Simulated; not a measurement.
Level: PBE, no spin polarisation; 420 eV; 10×10×8 Γ-centred mesh; fermi-dirac occupations (width 0.1 eV); the program, fixed geometry.

Computed maps in the lattice plane spanned by a (left to right, 3.90 Å, 12 points from zero) and b (bottom to top, 3.90 Å, 12 points from zero), 120° apart, at height 0.500 along c. The fields are smooth PAW ones with compensation charges, not the true ones near nuclei.

Valence density. Digits on a logarithmic scale: 0 up to 0.03 e/Å³, each further digit a factor of 1.6, 9 from 1.3 e/Å³ up:
```
344577775443
445799975444
557999975544
679999976555
779999777777
779997779997
777777799997
655567999997
544557999975
444457999754
334457777544
334567776543
```

ELF. Ten even steps from '0' (0.02) to '9' (0.70):
```
335666666533
455532355543
565200256555
763090367656
762002676556
763236763236
765567620026
765676309036
555565200256
434555323555
333566666653
334577777543
```

Q: The cell is LuGe$_{2}$. Which atoms lie within 0.2 Å of this plane, and where (fractions of a and b)?

A: Ge at (0.33, 0.67), Ge at (0.67, 0.33). The whole cell:
```
Lu Ge
1.0
     3.90227    0.00000    0.00000
    -1.95114    3.37947    0.00000
     0.00000    0.00000    4.21445
Lu Ge
1 2
Cartesian
  0.0000 0.0000 0.0000
  -0.0002 2.2531 2.1072
  1.9509 1.1264 2.1072
```

Origin: a known structure type with other elements, at an estimated volume, so it need not be a known compound. Caveats: atoms or cell far from equilibrium.

Time and hardware: the run behind this (3 atoms in its input) took 39 s (wall time) on one thread (processor not recorded). The program was a development build.
